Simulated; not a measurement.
# Electric field gradients in TaNO at a changed volume

The cell is an entry of the Crystallography Open Database (COD), relaxed with PBE at fixed cell and then changed (volume scaled by 0.94, ions relaxed).

Space group P2_1/c (No. 14); a = 4.8881, b = 4.9469, c = 5.0938 Å, β = 99.80°.

```csv
site,Wyckoff,site symmetry,x,y,z
Ta,4e,1,0.2949,0.0460,0.2150
N,4e,1,0.4357,0.7564,0.4831
O,4e,1,0.0638,0.3309,0.3406
```

One atom of each set is listed.

All values are calculated (DFT, PBE, plane waves and PAW, scalar-relativistic, 420 eV cutoff, Γ-centred 6×6×6 k-points, Fermi–Dirac smearing 0.02 eV), not measured.

C_Q = eQV_zz/h, which is 24.18 MHz for Q = 1 b and V_zz = 10²¹ V/m²; η = (V_xx − V_yy)/V_zz. ν_Q = 3|C_Q|/[2I(2I − 1)].

181Ta: I = 7/2, Q = 3170 mb; 14N: I = 1, Q = 20.44 mb; ¹⁷O: I = 5/2, Q = -25.58 mb. Quadrupole moments are those of Pyykkö's year-2017 table.

(1) Which values are expected at the nuclei?

Answers

(1) 

```tsv
site	atoms	first shell	C_Q (MHz)	η	ν_Q (MHz)
Ta	4	3 O at 1.98–2.13 Å, 4 N at 2.02–2.09 Å	-1229	0.51	87.8
N	4	4 Ta at 2.02–2.09 Å	0.537	0.73	0.806
O	4	3 Ta at 1.98–2.13 Å	1.62	0.76	0.243
```

Without spin–orbit coupling the gradients at and beside Ta can be off by some per cent, at some sites by more. With these PAW files V_zz is typically within 2 to 3 % of all-electron values, but misses above 10 % occur on Ta. At this changed cell the PBE pressure is 23 GPa.

The relaxation (5 steps) took 59 s of wall time (3.5 min of CPU time) and 0.93 GiB at its peak, on 4 threads of Intel Xeon Platinum 8259CL CPU @ 2.50GHz (Skylake/Cascade Lake) (x86_64; 16 cores open to the job, memory cap 8.0 GiB, no GPU), a shared host with a load of 0.7 a core.
